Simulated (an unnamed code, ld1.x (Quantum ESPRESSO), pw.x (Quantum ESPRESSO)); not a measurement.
## Equation-of-state test of one TM potential (zirconium (Zr))

ld1.x (Quantum ESPRESSO) 7.5 input, shortened:

```
&input
   title='Zr', zed=40., rel=1, dft='PBE', iswitch=3,
   config='[Kr] 4d3 5s1 5p0'
 /
 &inputp
   pseudotype=2, tm=.true., lloc=-1, rcloc=3.55,
   nlcc=.true., new_core_ps=.true.
 /
3
5S  1  0   1.00   0.00  2.95  2.95  0.0
5P  2  1   0.00   0.00  4.20  4.20  0.0
4D  3  2   3.00   0.00  1.75  1.75  0.0
 &test
   configts(1)='4d3 5s1 5p0'
 /
```

Atomic tests: cutoffs needed: 30 Ry and 40 Ry (the cutoffs (Ry, on a coarse ladder) from which the occupation-weighted sum of valence levels, in a spherical-Bessel basis at the reference potential, stays within 10 and 1 mRy of its value at 400 Ry); ghost test: no extra level below or beside the all-electron valence levels (s, p, d, f tested) (spherical-Bessel basis up to 400 Ry, 20 bohr box); configuration tests: 1 of 7 tests not solved or not reliable.

Crystal test: fcc Zr in pw.x 7.5, no spin, 13³ k-points, Fermi–Dirac smearing 0.01 Ry, cutoffs 50/200 Ry. The reference is all-electron LAPW (unnamed code) with the same functional, mesh and smearing; V0 and B0 come from Birch–Murnaghan fits to the pressures at five volumes. Errors are pseudo minus all-electron; Δ is the rms difference of the E(V) curves that follow from these fits, minima aligned, over ±6 % about the mean V0. Mesh and smearing are coarse, so the numbers serve the comparison and aren't converged zero-temperature values; the lattice is a test structure that the element need not adopt.

```
V (Å³/atom)  P all-electron (GPa)  P pseudo (GPa)
     22.068                  5.32            5.79
     22.648                  2.68            3.01
     23.229                  0.31            0.53
     23.810                 -1.83           -1.70
     24.390                 -3.75           -3.70
```

All-electron: a0 = 4.534 Å (V0 = 23.31 Å³/atom), B0 = 89.0 GPa.

Pseudopotential: mean pressure error (GPa): +0.24; a0 (Å): 4.538; a0 error (%): +0.07; B0 error (%): +3.7; Δ (meV/atom): 1.2. The largest radius (4.20 bohr) exceeds half the bond length (3.03 bohr), so the spheres overlap, which is one possible source of error among others. Atomic configuration tests: 1 of 7 tests not solved or not reliable. The logarithmic derivative shows an extra or strongly shifted pseudo pole above the reference energy (s near 1.38 Ry).

Q: At the middle volume, how do free energy and pressure move when the wave cutoff is lowered (ecutrho kept at four times it)?

A:

| cutoff (Ry) | shift of F (meV/atom) | shift of P (GPa) |
| --- | --- | --- |
| 22 | +540.7 | -11.29 |
| 30 | +83.7 | -2.74 |
| 40 | +4.4 | -0.28 |

The run at the middle volume (84 k-points, 8 iterations) took about 9.1 s on one core of a shared host (Neoverse-V1, 32 threads, 247 GiB, load 42).
